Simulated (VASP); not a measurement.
W3C4, 7 atoms in the cell. The cell holds a slab with vacuum, 7 atoms: a = 2.920 Å, b = 2.920 Å, c = 28.583 Å, α = 90.00°, β = 90.00°, γ = 120.00°. The cell was built by a generator and needn't be a form met in nature.

| Item | Value |
| --- | --- |
| Program | VASP 6.6.1 |
| Task | single point |
| Functional | PBE |
| Potentials or basis | VASP PAW PBE potentials, release 64 (C, W_sv) |
| Cutoff | 520 eV |
| k mesh | 15 × 15 × 1 |
| Occupations | methfessel-paxton, width 0.1 eV |
| Spin | no spin polarisation |
| Dipole correction | yes |
| Further INCAR settings | ALGO = Fast; EDIFF = 1e-06; NBANDS = 38 |

Potentials or basis: VASP PAW PBE potentials, release 64 (C, W_sv).

Command:

```sh
$ cat potpaw_PBE.64/C/POTCAR potpaw_PBE.64/W_sv/POTCAR > POTCAR
$ mpirun -np 1 vasp_std > vasp.out
```

Hardware: 1 thread of AMD EPYC 9R14 (Zen 4), on a shared host.

Q: How long does it take, and how much memory?

A: Wall time 5.6 min on 1 thread of AMD EPYC 9R14 (Zen 4), with other jobs on the host, peak memory 0.42 GiB. Counts: scf iterations 29, k points 27.
